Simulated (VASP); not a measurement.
# PbO: screened Coulomb integrals of an active space by constrained RPA, by bond length

PbO, molecule in box, 2 atoms in the cell. PBE, constrained RPA for the effective Coulomb interaction; PAW potentials O_GW, Pb_d_GW (PBE set).

Room added around the molecule (Å): 8; Bond length: 1.730 Å, 0.90 times the bond of the free molecule (measured, or relaxed with PBE0-D4); Target states: HOMO to LUMO+1; Empty bands asked for: 187; Cutoff of the response function (eV): 80.

## Input

INCAR.step1:
```
  ENCUT = 420
  PREC = Accurate
  ISMEAR = -1
  SIGMA = 0.02
  LASPH = True
  EDIFF = 1E-7
  GGA = PE
  ALGO = Normal
  NELM = 150
  LWAVE = True
  LCHARG = False
```

INCAR.step2, as INCAR.step1 but for:
```
- NELM = 150
+ NELM = 40
+ NELMIN = 12
+ NBANDS = 198
+ LOPTICS = True
```

INCAR.step3:
```
  ENCUT = 420
  PREC = Accurate
  ISMEAR = -1
  SIGMA = 0.02
  LASPH = True
  GGA = PE
  ALGO = CRPA
  NBANDS = 200
  ENCUTGW = 80
  PRECFOCK = Fast
  LOCALIZED_BASIS = BLOCH
  LWAVE = False
  LCHARG = False
  NCRPA_BANDS = 11 12 13
  NTARGET_STATES = 11 12 13
```

KPOINTS:
```
k-points
0
Gamma
  1 1 1
```

POSCAR:
```
PbO
1.0
    8.0000000000      0.0000000000      0.0000000000
    0.0000000000      8.0000000000      0.0000000000
    0.0000000000      0.0000000000      9.7300000000
O Pb
1 1
Direct
    0.5000000000      0.5000000000      0.4111186100
    0.5000000000      0.5000000000      0.5888813900
```

Commands (each step's output is kept before the next begins):
```
cat potpaw_PBE.64/O_GW/POTCAR potpaw_PBE.64/Pb_d_GW/POTCAR > POTCAR
cp INCAR.step1 INCAR
mpirun -np 4 vasp_std > vasp.out
cp INCAR.step2 INCAR
mpirun -np 4 vasp_std > vasp.out
cp INCAR.step3 INCAR
mpirun -np 4 vasp_std > vasp.out
```

## Result

- Screened Coulomb integral, mean over all pairs of target states (eV): 6.94
- Bare Coulomb integral, mean over all pairs (eV): 8.52

Target levels:

| Band | Energy (eV) | Occupation |
|---|---|---|
| 11 | -5.58 | 1.00 |
| 12 | -2.09 | 0.00 |
| 13 | -2.09 | 0.00 |

Screened density-density integrals (eV):

| Band | 11 | 12 | 13 |
|---|---|---|---|
| 11 | 8.44 | 6.71 | 6.71 |
| 12 | 6.71 | 7.04 | 6.54 |
| 13 | 6.71 | 6.54 | 7.04 |

Screened exchange integrals (eV):

| Band | 11 | 12 | 13 |
|---|---|---|---|
| 11 | 8.44 | 0.28 | 0.28 |
| 12 | 0.28 | 7.04 | 0.40 |
| 13 | 0.28 | 0.40 | 7.04 |

Bare density-density integrals (eV):

| Band | 11 | 12 | 13 |
|---|---|---|---|
| 11 | 12.49 | 8.17 | 8.17 |
| 12 | 8.17 | 8.18 | 7.56 |
| 13 | 8.17 | 7.56 | 8.18 |

Limits: bands 12 and 13 have equal energies, and equal levels are mixed arbitrarily, so single integrals with them aren't fixed.

VASP 6.6.1 took 36 s on 4 cores (Intel Xeon Platinum 8488C (Sapphire Rapids)), a shared host.
